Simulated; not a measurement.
# Calculated with an electronic-structure code: CoCl, settings compared

Run with:

```bash
dft run input.yaml --threads 1 --pin off --max-ram 2560MiB --backend cpu --events-out ev --progress --plain --runs-dir out
```

Input:

```yaml
crystal:
  lattice:
    - [5.503494, 3.134032, 0.025517]
    - [-1.828658, 3.123917, 0.002045]
    - [1.854277, 3.142099, 5.176798]
  atoms:
    - { symbol: Cl, position: [0.070005, 0.339699, 0.195208] }
    - { symbol: Co, position: [0.555546, 0.853936, 0.230189], spin: -1.8 }
    - { symbol: Cl, position: [0.461036, 0.072714, 0.804118] }
    - { symbol: Cl, position: [0.002221, 0.645508, 0.708465] }
    - { symbol: Co, position: [0.984215, 0.015621, 0.980491], spin: 1.7 }
    - { symbol: Co, position: [0.535424, 0.487925, 0.024016], spin: 1.7 }
    - { symbol: Cl, position: [0.219674, 0.262031, 0.518315] }
    - { symbol: Co, position: [0.76603, 0.797806, 0.480764], spin: 1.8 }
kpoints:
  mp_grid: { grid: [4, 5, 4], shift: [0.5, 0.0, 0.0] }
magnetization:
  spin_polarized: true
scf:
  occupations: { method: fermi_dirac }
hamiltonian:
  pseudopotentials: { kind: paw }
  xc: r2scan
  hubbard:
    projectors: all-electron-ortho-atomic
    sites: [{ species: Co, l: d, u_eff: 5.22 }]
total_charge: -1
basis:
  ecutwfc: 500
output:
  forces: true
  stress: true
  eigenvalues: true
  write_density: true
  write_potential: true
  elf: true
  volumetric_format: npy
```

Origin of the cell: a cell with a point defect, so it need not be a known compound.

The smearing width isn't typed, so it takes its default of 0.1 eV.

Output of this run (shortened):

```
SCF iter   1: F=—  HF=-24863.309430 eV  Δρ=2.71e-1  dr2=3.27e2  dr2_τ=1.37e0  dr2_m=1.19e1  M=1.345 μB ∫|m|=1.976 μB  defer=88
SCF iter   2: F=—  HF=-24834.835287 eV  Δρ=1.11e-1  dr2=4.67e1  dr2_τ=4.57e-1  dr2_m=4.30e0  M=5.298 μB ∫|m|=6.123 μB  defer=374  κ⁻¹=1.0e0(r=1)
SCF iter   3: F=—  HF=-24831.981964 eV  Δρ=7.23e-2  dr2=2.44e1  dr2_τ=2.01e-1  dr2_m=4.65e-1  M=3.163 μB ∫|m|=5.847 μB  defer=281  κ⁻¹=2.3e-1(r=2)
SCF iter   4: F=—  HF=-24831.903394 eV  Δρ=5.72e-2  dr2=1.31e1  dr2_τ=1.03e-1  dr2_m=1.80e0  M=4.927 μB ∫|m|=6.435 μB  defer=286  κ⁻¹=1.1e-2(r=3)
SCF iter   5: F=—  HF=-24832.498336 eV  Δρ=4.78e-2  dr2=2.95e0  dr2_τ=7.73e-2  dr2_m=1.08e0  M=4.212 μB ∫|m|=6.998 μB  defer=285  κ⁻¹=6.9e-3(r=4)
[… 88 lines left out …]
SCF iter  94: F=—  HF=-24839.369401 eV  Δρ=1.11e-5  dr2=8.23e-8  dr2_τ=1.96e-9  dr2_m=1.42e-8  M=3.322 μB ∫|m|=7.957 μB  defer=413  κ⁻¹=8.9e-5(r=8)
SCF iter  95: F=—  HF=-24839.369405 eV  Δρ=1.37e-5  dr2=7.89e-8  dr2_τ=2.64e-9  dr2_m=3.66e-8  M=3.321 μB ∫|m|=7.957 μB  defer=413  κ⁻¹=6.3e-5(r=8)
SCF iter  96: F=—  HF=-24839.369405 eV  Δρ=1.07e-5  dr2=6.29e-8  dr2_τ=1.49e-9  dr2_m=1.75e-8  M=3.322 μB ∫|m|=7.957 μB  defer=413  κ⁻¹=7.6e-5(r=8)
SCF iter  97: F=—  HF=-24839.369406 eV  Δρ=7.91e-6  dr2=5.36e-8  dr2_τ=8.84e-10  dr2_m=4.28e-9  M=3.322 μB ∫|m|=7.957 μB  defer=413  κ⁻¹=4.1e-5(r=8)
SCF iter  98: F=-24839.369406 eV  HF=-24839.369406 eV  Δρ=4.61e-6  dr2=2.55e-8  dr2_τ=7.16e-10  dr2_m=8.73e-9  M=3.322 μB ∫|m|=7.957 μB
SCF 1 converged in 98 iterations: F = -24839.369406 eV  dr2 = 2.55e-8
this state was not tested for a lower state beside it, because the mixer in use, unlike msr1, does not test its closes by its own steps (another_mixer; see scf.mixing.algorithm and scf.lower_state_search)
SCF converged after 98 iterations
Magnetization: 3.3217 μB (50.1608 up, 46.8392 down)
Absolute magnetization: 7.9461 μB (∫|ρ↑−ρ↓|, with the PAW one-centre terms)
Spin contamination: 2.4648 ħ² per cell (⟨S²⟩ above its minimum at these occupations)
Per-site moments (μB) at R_I (Å): [(0.006176, 0.935622), (-1.784775, 0.885794), (0.010798, 0.982359), (-0.027180, 0.883629), (1.748381, 0.935622), (1.707422, 0.885794), (-0.057975, 0.883629), (1.789497, 0.944145)]
Free energy (F): -24839.369406 eV
Harris-Foulkes:  -24839.369406 eV  (|F-HF|=4.53e-8)
Internal energy: -24839.334974 eV  (E = F + TS)
E sigma→0 (E₀):  -24839.352190 eV
Entropy (-TS):   -0.034433 eV (-4.304 meV/atom)
Fermi energy:    12.114290 eV
--- Per-component energies (eV) ---
  E_band       = -1436.340358
  E_kinetic    = 2494.241810
  E_local      = -16611.552727  (includes V_loc(G=0)·N_el)
  E_nonlocal   = 2044.344844
  E_hartree    = 7105.792575
  E_xc         = -1051.156123
  E_vxc        = -1462.441711  (∫ρ·V_xc dr)
  E_hubbard    = 2.940673  (on-site DFT+U / exact-exchange correction)
  E_vhub       = -76.787864  (the Hubbard potential's part of the band-sum identity)
  E_paw        = -8828.189752  (= ΣΔE_a)
  E_vpaw       = -2121.290035  (= ΣTr[D̂ρ^β])
  E_aug_tail   = 0.000290  (compensation charges beyond the density's cutoff)
[… 12 lines left out …]
  atom   5  Co     0.404266    -0.508108     0.264736
  atom   6  Co     0.280106    -1.656148    -1.825111
  atom   7  Cl     5.297536     2.069414    -6.213298
  atom   8  Co     0.509136    -0.431389     0.524665
  max |Σ_I F_I| component: 7.18e-5 eV/Å
--- Stress (GPa, compression-positive) ---
       24.405650      -5.259379      -2.083163
       -5.258799      34.402779       2.745819
       -2.083325       2.744867      26.336417
  P = ⅓ Tr σ = 28.3816 GPa (283.816 kbar)
Occupation matrices written to <dir>
```

The same input was run again with these changes:

1. `basis.ecutwfc` 500 → "350 eV"; `kpoints.mp_grid.grid` [4, 5, 4] → [2, 2, 2]; `hamiltonian.hubbard` { projectors: all-electron-ortho-atomic, sites: [{ species: Co, l: d, u_eff: 5.22 }] } → { sites: [{ species: Co, l: d, u_eff: 2.0 }], double_counting: fll }
2. `hamiltonian.pseudopotentials` { kind: paw } → { kind: nc }; `magnetization` { spin_polarized: true } → { spin_polarized: true } (starts: small); typed moments: Cl1 0.2, Co2 0.2, Cl3 0.2, Cl4 0.2, Co5 0.2, Co6 0.2, Cl7 0.2, Co8 0.2

| run | end | SCF iterations | P (GPa) | max force component (eV/Å) | moment (μB) | ΔE(σ→0) (meV/atom) |
| --- | --- | --- | --- | --- | --- | --- |
| base | converged | 98 | – | 6.213 | 3.32 | 0 |
| 1 | converged | 67 | – | 7.261 | 3.38 | – |
| 2 | converged | 79 | – | 5.938 | 7.33 | – |

Energies are compared only where functional, datasets, charge and starting cell are the same.

Not properties of the system: run 1 (too coarse or loose: `basis.ecutwfc` = "350 eV", `kpoints.mp_grid.grid` = [2, 2, 2]).

Caveats of the base run: charged cell with a uniform background, whose pressure depends on convention; one start, so the magnetic state may not be the lowest; the given cell is far from equilibrium, with atoms too close or a volume far off; the k mesh is coarse if the cell is a metal.

Run 1: the cutoff lies below the datasets' advice.
Run 2: the cutoff lies below the datasets' advice; the norm-conserving files were made for PBE, not for this functional.

The base run ran for 13 min on 1 thread of Intel(R) Xeon(R) Platinum 8559C (Emerald Rapids), with other jobs on the host, peak memory 1.3 GiB, from the program's own first density.
